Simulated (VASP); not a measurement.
# Al: spin susceptibility from a Zeeman field

Al, Fm-3m (no. 225), 1 atom in the cell. LDA, Zeeman field on the spins; PAW potentials Al (LDA set).

BEXT (eV): 0.005.

## Input

INCAR.step1:
```
PREC = Accurate
ENCUT = 600
EDIFF = 1E-8
NELM = 200
ALGO = Normal
ISMEAR = -5
SIGMA = 0.1
LREAL = False
LASPH = True
LMAXMIX = 4
LORBIT = 11
LWAVE = False
LCHARG = True
GGA = CA
VOSKOWN = 1
ISPIN = 2
MAGMOM = 1*0
NBANDS = 8
```

INCAR.step2, as INCAR.step1 but for:
```
- LCHARG = True
+ LCHARG = False
+ BEXT = -0.005
+ ICHARG = 11
```

INCAR.step3, as INCAR.step2 but for:
```
- BEXT = -0.005
+ BEXT = 0.005
```

INCAR.step4, as INCAR.step3 but for:
```
- BEXT = 0.005
- ICHARG = 11
+ BEXT = -0.005
+ ICHARG = 1
```

INCAR.step5, as INCAR.step4 but for:
```
- BEXT = -0.005
+ BEXT = 0.005
```

KPOINTS:
```
Automatic mesh
0
Gamma
  36 36 36
  0 0 0
```

POSCAR:
```
Al
1.0
    0.0000000000      2.0248050000      2.0248050000
    2.0248050000      0.0000000000      2.0248050000
    2.0248050000      2.0248050000      0.0000000000
Al
1
Direct
    0.0000000000      0.0000000000      0.0000000000
```

Commands (each step's output is kept before the next begins):
```
cat potpaw_LDA.64/Al/POTCAR > POTCAR
cp INCAR.step1 INCAR
mpirun -np 4 vasp_std > vasp.out
cp INCAR.step2 INCAR
mpirun -np 4 vasp_std > vasp.out
cp INCAR.step3 INCAR
mpirun -np 4 vasp_std > vasp.out
cp INCAR.step4 INCAR
mpirun -np 4 vasp_std > vasp.out
cp INCAR.step5 INCAR
mpirun -np 4 vasp_std > vasp.out
```

## Result

- Spin response (muB per atom per eV): 0.52
- Stoner enhancement: 1.30
- Spin susceptibility (1e-6 emu per mole of atoms): 17

Spin moment in the field:

| BEXT (eV) | Density fixed (muB) | Density relaxed (muB) |
|---|---|---|
| -0.005 | 0.0020 | 0.0026 |
| 0.005 | -0.0020 | -0.0026 |

BEXT raises the spin-up levels and lowers the spin-down ones by its value.

VASP 6.6.1 took 119 s on 4 cores (Intel Xeon 6975P-C (Granite Rapids)), a shared host.
